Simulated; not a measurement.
# GdSn3: one geometry, two states

An SCF can end in more than one state. Here GdSn3, a thin slab cut from a crystal, is run from each state found earlier: which lies lowest, and what else changes?

All numbers below are computed with an electronic-structure code (DFT, a composed functional ({exchange: {rpw86: 0.58, slater: 0.42}, correlation: pbesol}), dipole correction along c, plane waves, PAW).

### Step 1. Geometry

Cell: a = 4.758 Å, b = 4.727 Å, c = 24.396 Å, α = 90.00°, β = 90.00°, γ = 89.78°. First neighbours, in Å: Sn1: 4 Gd at 3.29 to 3.43, 4 Sn at 3.37 to 3.49; Sn2: 8 Sn at 2.93 to 3.73, 4 Gd at 3.26 to 3.50; Sn3: 8 Sn at 3.13 to 3.59, 4 Gd at 3.37 to 3.52; Sn4: 2 Gd at 3.22 to 3.35, 6 Sn at 3.25 to 3.61; Sn5: 8 Sn at 2.93 to 3.59, 4 Gd at 3.28 to 3.51; Sn6: 6 Sn at 3.25 to 3.73, 2 Gd at 3.40 to 3.42; Gd7: 8 Sn at 3.28 to 3.52; Gd8: 12 Sn at 3.22 to 3.50.

Coordinates:

```
Sn Gd
1.0
     4.75793    0.00000    0.00000
     0.01811   -4.72729    0.00000
     0.00000    0.00000   24.39633
Sn Gd
6 2
Direct
  0.49957 0.50403 0.34841
  0.55829 0.50905 0.53654
  0.52669 0.00539 0.45205
  0.54963 0.97964 0.64333
  0.98125 0.48288 0.44948
  0.04232 0.50413 0.65159
  0.00590 0.01747 0.34985
  0.03112 0.00090 0.55063
```

The states: A, Gd7 up, Gd8 down (collinear spin); B, Gd7 up, Gd8 up (collinear spin). Each run reads its own saved solution as saved_state.

### Step 2. Run from state A

The input, input.yaml:

```yaml
crystal:
  lattice:
    - [4.757929, 0.0, 0.0]
    - [0.018108, -4.727288, 0.0]
    - [0.0, 0.0, 24.39632541]
  atoms:
    - { symbol: Sn, position: [0.499573, 0.504027, 0.34841313], spin: 0.0 }
    - { symbol: Sn, position: [0.558295, 0.50905, 0.53654319], spin: 0.0 }
    - { symbol: Sn, position: [0.526691, 0.005394, 0.45205024], spin: 0.0 }
    - { symbol: Sn, position: [0.549632, 0.979645, 0.64333151], spin: 0.0 }
    - { symbol: Sn, position: [0.981254, 0.482884, 0.44948189], spin: 0.0 }
    - { symbol: Sn, position: [0.042323, 0.504125, 0.65158687], spin: 0.0 }
    - { symbol: Gd, position: [0.005896, 0.017467, 0.34984832], spin: 7.0 }
    - { symbol: Gd, position: [0.031116, 0.000905, 0.5506256], spin: -7.0 }
kpoints:
  mp_grid: { grid: [4, 4, 1], shift: [0.0, 0.5, 0.0] }
magnetization:
  spin_polarized: true
scf:
  occupations: { method: fermi_dirac, width: 0.0141 }
  lower_state_search: "off"
  max_iter: 200
hamiltonian:
  pseudopotentials: { kind: paw }
  xc: { exchange: { rpw86: 0.58, slater: 0.42 }, correlation: pbesol }
efield:
  axis: 3
  dipole_correction: true
basis:
  ecutwfc: 420
  fft_grid_basis: typed
output:
  forces: true
  stress: true
  eigenvalues: true
  bader: true
  populations: true
  elf: true
  write_potential: true
  volumetric_format: npy
  dos:
    e_range: [-12, 8]
    de: 0.05
    projected: { site_lists: { Gd: [Gd], Sn: [Sn] } }
    method: { smearing: { sigma: 0.1, scheme: gaussian } }
  write_potential_components: true
checkpoint:
  read: saved_state
```

### Step 4. State B: the run

Edit input.yaml of step 2 so:

```diff
@@ -13,3 +13,3 @@
     - { symbol: Gd, position: [0.005896, 0.017467, 0.34984832], spin: 7.0 }
-    - { symbol: Gd, position: [0.031116, 0.000905, 0.5506256], spin: -7.0 }
+    - { symbol: Gd, position: [0.031116, 0.000905, 0.5506256], spin: 7.0 }
 kpoints:
```

(Steps that only read results are left out.)

**Question.** What will these runs give? Wanted: for each run, free energy; largest site moment; size of the net moment; gap; pressure; largest force.

As calculated:

```
state  free energy (meV/atom)  largest site moment (μB)  size of the net moment (μB/cell)  gap (eV)  pressure (GPa)  largest force (eV/Å)  SCF cycles
    A                     0.0                      6.96                              0.24     metal            -1.5                  1.66          17
    B                     3.5                      6.93                             14.05     metal            -1.5                  1.67          17
```

What this shows: State A wins by 3.5 meV per atom over B. The atoms are far from rest (forces to 1.7 eV/Å), so order and character hold for this geometry alone. Every run converged, so convergence alone does not show that a state is the lowest.

Limits of this run: an open f shell without a U or exact exchange, whose levels then sit too near the Fermi level; the exchange-correlation potential is rough where the density is thin; the k mesh is coarse for a cell without a gap; forces and stress of this functional can be off on datasets made for PBE; stress is the mean over slab and vacuum.

Cost: of two timed runs behind this (inputs of 8 atoms), the shorter took 4.9 min of wall time and the longer 5.1 min, on one thread (processor not recorded). The program was a development build.
